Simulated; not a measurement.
**BeSe (F-43m) at 3 levels of theory**

One geometry, relaxed with PBE; plane waves with PAW potentials, scalar-relativistic. No spin polarisation. Gaps are the least over mesh and band path; pressure is positive in compression, and isn't given for hybrids.

Space group F-43m (No. 216). a = 5.179 Å, b = 5.179 Å, c = 5.179 Å, α = 90.00°, β = 90.00°, γ = 90.00°
| atom | site | symmetry | x | y | z |
| --- | --- | --- | --- | --- | --- |
| Be | 4b | -43m | 0.5000 | 0.0000 | 0.0000 |
| Se | 4c | -43m | 0.2500 | 0.2500 | 0.2500 |

| level | cutoff (eV) | k mesh | gap (eV) | pressure (GPa) |
| --- | --- | --- | --- | --- |
| PBE | 420 | 8×8×8 | 2.68 | 0.0 |

What comes out on the same cell with PBEsol, HSE06?

```
 level  cutoff (eV)  k mesh  gap (eV)  pressure (GPa)
PBEsol          420   8×8×8      2.53            -2.2
 HSE06          420   6×6×6      3.51               -
```

The cell was reached from a generator's guess, though it ends in a space group that the part of the Crystallography Open Database at hand lists for this formula.

Time and hardware: 5 of the runs behind this (inputs of 2 to 8 atoms) needed 3.1 s to 3.7 min of wall time each (median 35 s), on one thread of Intel Xeon Platinum 8259CL (Skylake/Cascade Lake). The hosts were shared, and the program was a development build.
